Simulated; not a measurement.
Theory: DFT PBE, scalar-relativistic, plane waves, PAW, and for the lanthanide a 4f-in-core norm-conserving potential. Cutoff 660 eV, Γ-centred meshes of about 0.25 Å⁻¹ or finer for metals and 0.3 Å⁻¹ for insulators (2π included), Gaussian smearing. No spin polarisation.

This relaxed NdHf3 cell comes from a structure search over trial cells.

```cif
data_structure
_symmetry_space_group_name_H-M 'P-6m2'
_symmetry_Int_Tables_number 187
_cell_length_a 3.2795
_cell_length_b 3.2795
_cell_length_c 10.6674
_cell_angle_alpha 90.000
_cell_angle_beta 90.000
_cell_angle_gamma 120.000
_cell_volume 99.36
loop_
_atom_site_label
_atom_site_type_symbol
_atom_site_symmetry_multiplicity
_atom_site_Wyckoff_symbol
_atom_site_fract_x
_atom_site_fract_y
_atom_site_fract_z
_atom_site_occupancy
Nd1 Nd 1 b 0.00000 0.00000 0.50000 1
Hf1 Hf 2 i 0.66667 0.33333 0.76962 1
Hf2 Hf 1 a 0.00000 0.00000 0.00000 1
```

**Question.** Is this structure dynamically stable?

**Answer.** As far as tested, yes. The phonons at Γ show no imaginary mode. (Phonon run: 12×12×4 k mesh, Gaussian smearing of 0.10 eV.) After random moves of the atoms it relaxes back. Other q points weren't tested. The optical modes at Γ run from 49 to 124 cm⁻¹. Nd has 6 Nd at 3.28 Å and 6 Hf at 3.44 Å; Hf on a site of symmetry 3m has 9 Hf at 3.10–3.28 Å and 3 Nd at 3.44 Å; Hf on a site of symmetry -6m2 has 12 Hf at 3.10–3.28 Å.

These runs have no spin–orbit coupling, which can matter for Hf. Phonons of metals hang on the k mesh and the smearing.

The lanthanide is trivalent by construction, without f bands, f moments or other valences.

Wall-clock times, where recorded: PBE cell relaxation (4 atoms), 3.9 min on one thread; PBE phonon run, 9.5 min on 3 threads. They ran on Arm Neoverse V2. Launch command of the longer: `dft run input.yaml --threads 3 --pin off --max-ram 8448MiB --backend cpu --events-out ev --progress --plain --runs-dir out`. This isn't a like-for-like benchmark. The hosts were shared, so the times are rough. The program was a development build.
